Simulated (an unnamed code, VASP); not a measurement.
**Two plane-wave programs on BeSe**

```xyz
2
Lattice="0.0000 2.6097 2.6097 2.6097 0.0000 2.6097 2.6097 2.6097 0.0000" Properties=species:S:1:pos:R:3 pbc="T T T"
Be    0.0000    0.0000    0.0000
Se    1.3048    1.3048    1.3048
```

Change from the starting cell: hydrostatic strain +1.1%.

Alike in both runs: task single point; functional PBE; k mesh 8 × 8 × 8; occupations fermi-dirac, width 0.02 eV; no spin polarisation.

```csv
,VASP,unnamed code
version,VASP 6.6.1,unnamed code
potentials or method,"VASP PAW PBE potentials, release 64 (Be, Se)","plane waves, PAW"
plane-wave cutoff (eV),520,420
valence electrons in the cell,8,18
```

|  | VASP | unnamed code | unnamed code less VASP |
| --- | --- | --- | --- |
| gap on the k mesh at the Fermi level (eV) | 2.71 | 2.72 | +0.010 |
| pressure (GPa) | -1.6 | -1.7 | -0.16 |

The two sets of potentials don't hold the same shells in valence.

A k mesh can miss the band edges.

Time and hardware:

- unnamed code: 0.81 s of wall time on 4 threads (processor not recorded), started by `dft run input.yaml --threads 4 --pin off --max-ram 3686MiB --backend cpu --events-out ev --progress --plain --runs-dir out`.

Each time is that of a single run on a shared host, so it is rough. A run may also have computed things that aren't shown. The unnamed code was a development build. These times show the scale of the cost.
